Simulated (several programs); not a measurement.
## CrSeTe (Janus 1T monolayer) from semi-empirical methods to plane-wave DFT

A free-standing Janus 1T monolayer of CrSeTe, relaxed with r2SCAN in the unnamed code, was computed with several methods. The sheet's in-plane cell has a = 3.367 Å, b = 3.367 Å (γ = 120.0°), and its outermost atoms lie 3.23 Å apart along the normal. Cr has 3 Se at 2.42 Å and 3 Te at 2.64 Å; Se has 3 Cr at 2.42 Å; Te has 3 Cr at 2.64 Å. The cell comes from a prototype generator: it can be a known phase or a hypothetical one. Spin polarisation is off.

```yaml
crystal:
  lattice:
    - [3.36725, 0.00000, 0.00000]
    - [-1.68362, 2.91612, 0.00000]
    - [0.00000, 0.00000, 30.27062]
  atoms:
    - { symbol: Cr, position: [0.00000, 0.00000, 0.30110] }
    - { symbol: Se, position: [0.33333, 0.66667, 0.34885] }
    - { symbol: Te, position: [0.66667, 0.33333, 0.24201] }
```
The sheet repeats along a and b alone.

Gaps and times are for a single point on this cell. Times are rough, from shared hosts (Arm Neoverse V1; Intel Xeon Processor @ 2.50GHz), and each method has its own mesh and cell size. PM7 (MOPAC), GFN1-xTB (tblite) treat a cluster of cells at its zone centre, which samples few k points: where these miss a band edge, the gap comes out too large for that reason alone. Gaps from k meshes are read at a limited set of points (mesh, symmetry points, PBE's band edges), so each method's own least gap may be somewhat smaller. xTB and the PM methods were fitted mostly to molecules, and can miss a solid's gap by electronvolts. Minimal bases can be far off for gaps. Times of the plane-wave rungs are withheld (a dash), since they come from other jobs, hosts and meshes; the meshes of hybrids and Hartree-Fock don't converge their gaps to the digits shown. The open d shell was run without spin, which may not be the ground state of these methods, hybrids least of all. d marks a direct gap, i an indirect one (no mark: not told apart), a dash a value that wasn't computed or didn't pass its checks.

| method | kind | gap (eV) | atoms computed | processor time |
| --- | --- | --- | --- | --- |
| GFN1-xTB (tblite) | tight binding | 0 | cluster | – |
| light PBE (260 eV, its own mesh) | light plane-wave | overlap 0.02 | 3 | 5.7 s |
| PBE/single zeta (GPAW) | small basis | 0.02 | 3 | – |
| PBE | semilocal | overlap 0.01 | 3 | – |
| LDA | semilocal | overlap 0.02 | 3 | – |
| r2SCAN | semilocal | 0.02 i | 3 | – |
| PM7 (MOPAC) | semi-empirical | 3.35 | cluster | – |
| PBE+SOC | semilocal | overlap 0.01 | 3 | – |
| PBE0 | hybrid | 0.65 i | 3 | – |
| HSE06 | hybrid | 0.09 i | 3 | – |

Runs without a result: GFN2-xTB (tblite) (single point).

With PBE the bands overlap or touch, or nearly. Semilocal functionals can close a real gap, so this doesn't show a metal; small gaps of other methods may in turn close between the points read or with spin-orbit coupling, and the solid may be a semimetal.

Only the rows marked +SOC include spin-orbit coupling.
